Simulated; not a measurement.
## Formation energy of CsCl-type HfCo

Level of theory: DFT, PBE, scalar-relativistic, collinear spin; plane waves to 420 eV with PAW datasets, Γ-centred 10×10×10 mesh, 0.05 eV Gaussian smearing. The datasets are the program's generated set soft_2.

The start was a prototype's sites filled with these elements; the Crystallography Open Database holds the compound in this structure.

The structure is cubic, space group Pm-3m (No. 221). The conventional cell has a = 3.165 Å, b = 3.165 Å, c = 3.165 Å, α = 90.00°, β = 90.00°, γ = 90.00°. Hf (site symmetry m-3m) is surrounded by 8 Co at 2.74 Å. Co (site symmetry m-3m) is surrounded by 8 Hf at 2.74 Å. (Shells end 15 % past the nearest neighbour.)

The elements were computed in their standard states with the same datasets, cutoff and functional. The compound's run is ferromagnetic, with site spin moments Hf -0.06; Co 0.96 μB. Total energies depend on the potentials used, so only differences within one code and one set of settings carry meaning.

Energy of the relaxed cell (2 atoms, smearing extrapolated to zero): -20848.277 eV. Elements, in eV/atom: Hf -15721.362, Co -5126.152.

Problem. What is the formation energy?

Solution. [-20848.277 − (1 × -15721.362 + 1 × -5126.152)] / 2 = -0.38 eV/atom, or -37 kJ per mole of atoms.

The value is for 0 K, without zero-point energy. A negative value shows stability against the elements alone, not against other compounds or structures.

These numbers lack spin–orbit coupling. The run wasn't fully tested for a lower electronic state. Site moments are of spin, integrated over atomic spheres.

The run behind this (2 atoms in its input, 2 SCF iterations) took 16 s (wall time) on 2 threads of Arm Neoverse V1, with a peak memory of 0.41 GiB. Command: `dft run input.yaml --threads 2 --pin off --max-ram 2662MiB --backend cpu --events-out ev --progress --plain --runs-dir out`. The host was shared, so the time is rough. The program was a development build.
